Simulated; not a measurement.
The calculation used DFT PBE, scalar-relativistic, plane waves, PAW. All cells share a 420 eV cutoff and Γ-centred k meshes spaced about 0.3 Å⁻¹ or finer (0.25 for metals, 2π included). These runs have no spin polarisation.

All energies are static (0 K, no zero-point motion).

Two relaxed structures of Ti2SeS:

A.

```yaml
crystal:
  lattice:
    - [3.34218, 0.00000, 0.00000]
    - [-1.67109, 2.89441, 0.00000]
    - [0.00000, 0.00000, 6.62700]
  atoms:
    - { symbol: Ti, position: [0.66667, 0.33333, 0.23800] }
    - { symbol: Ti, position: [0.66667, 0.33333, 0.76200] }
    - { symbol: Se, position: [0.00000, 0.00000, 0.50000] }
    - { symbol: S, position: [0.00000, 0.00000, 0.00000] }
```

B.

```yaml
crystal:
  lattice:
    - [3.38537, 0.00000, 0.00000]
    - [0.00000, 6.39396, 0.00000]
    - [0.00000, 0.00000, 6.05837]
  atoms:
    - { symbol: Ti, position: [0.00000, 0.24220, 0.29813] }
    - { symbol: Ti, position: [0.50000, 0.23173, 0.70050] }
    - { symbol: Ti, position: [0.00000, 0.76827, 0.20050] }
    - { symbol: Ti, position: [0.50000, 0.75780, 0.79813] }
    - { symbol: Se, position: [0.00000, 0.47268, 0.92042] }
    - { symbol: Se, position: [0.50000, 0.52732, 0.42042] }
    - { symbol: S, position: [0.50000, 0.02671, 0.08096] }
    - { symbol: S, position: [0.00000, 0.97329, 0.58096] }
```

Question: Which is lower in energy, and by how much?

Answer: A is lower, by 45 meV/atom. A has Se and S ordered on tungsten carbide sites, space group P-6m2 (No. 187), 16.0 Å³/atom and no gap on its mesh; B has space group Pmn2_1 (No. 31), 16.4 Å³/atom and no gap. Counting S or Se atoms around Ti (for each partner element, those within 1.25 times its shortest distance or 1.15 times the sum of covalent radii, where it is the nearest in units of that sum or under 1.3), A and B both have Ti 6. Both come from trial cells of a structure search.

The zero gap of P-6m2 may come from the functional, which often closes small gaps, or the cell may be a true semimetal. Trial moments fell under 0.15 μB along the way in P-6m2 and Pmn2_1; another start might hold them. With atoms moved at random, A came back. B had no clear such test and can be a saddle point.

Wall time of the runs, where recorded: PBE cell relaxation (4 runs, 4 to 8 atoms), 49 s to 9 min each on one thread; PBE phonon run, 11 min on 3 threads. They ran on Intel Xeon at 2.5 GHz (Skylake/Cascade Lake). Launch command of the longest: `dft run input.yaml --threads 3 --pin off --max-ram 7680MiB --backend cpu --events-out ev --progress --plain --runs-dir out`. The times give a sense of scale, and aren't a controlled comparison. The hosts were shared, and the program was a development build.
